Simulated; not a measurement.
**Si5C polymorphs, one row open**

Level of theory: DFT PBE, scalar-relativistic, plane waves, PAW. All cells share a 420 eV cutoff and Γ-centred k meshes spaced at most about 0.3 Å⁻¹ (about 0.25 or finer for metals, 2π included). No spin polarisation.

Temperature and zero-point effects are left out. Rows are sorted by volume; energies count from the lowest form computed. Coordination counts Si atoms around C (those within 1.25 times the shortest such distance or 1.15 times the sum of covalent radii, 1.27 where that leaves under three; the shortest distance is added where it exceeds 1.18 times the sum of covalent radii). The table shows 6 of 10 forms computed.

```tsv
row	form	source	atoms	coordination	V (Å³/atom)	gap on mesh (eV)	ΔE (meV/atom)
1	P4/mmm	invented	6	C 8 from 2.3 Å	12.6	0	509
2	P-6m2	invented	6	C 6	12.9	0	228
3	P-62m	invented	6	C 12 from 2.6 Å	12.9	0	688
4	Pmmm	invented	6	C 2	14.4	0	138
5	P2_1	invented	12	C 4	15.2	0	0
6	P-6m2	invented	6	C 3	20.4	0	?
```

The cell of row 6:

```yaml
crystal:
  lattice:
    - [3.14731, 0.00000, 0.00000]
    - [-1.57366, 2.72565, 0.00000]
    - [0.00000, 0.00000, 14.26121]
  atoms:
    - { symbol: Si, position: [0.33333, 0.66667, 0.58202] }
    - { symbol: Si, position: [0.33333, 0.66667, 0.00000] }
    - { symbol: Si, position: [0.33333, 0.66667, 0.41798] }
    - { symbol: Si, position: [0.66667, 0.33333, 0.69140] }
    - { symbol: Si, position: [0.66667, 0.33333, 0.30860] }
    - { symbol: C, position: [0.66667, 0.33333, 0.00000] }
```

Q: Estimate the missing energy, and say where the row ranks.

A: 159 meV/atom, which puts it above row 4 and below row 2. Counting Si atoms around C, row 6 has C 3 and the lowest form (row 5) has C 4. Row 6 holds Si–Si nets (shortest 2.34 Å); the lowest form (row 5) holds Si–Si bonds in all directions (shortest 2.41 Å).

An observed structure of this formula, if there is one, may be missing.

The k mesh leaves some 4 meV/atom of noise in the energy of each metallic cell. No dispersion correction is applied, so the spacing and binding between layers, chains or molecules are poorly described (P-6m2 at 20.4 Å³/atom), and this can change margins and order among such cells. Cells relaxed within their symmetry can be saddle points. Some structure types and database cells were kept out of the candidates from the start, so a known form may be missing.
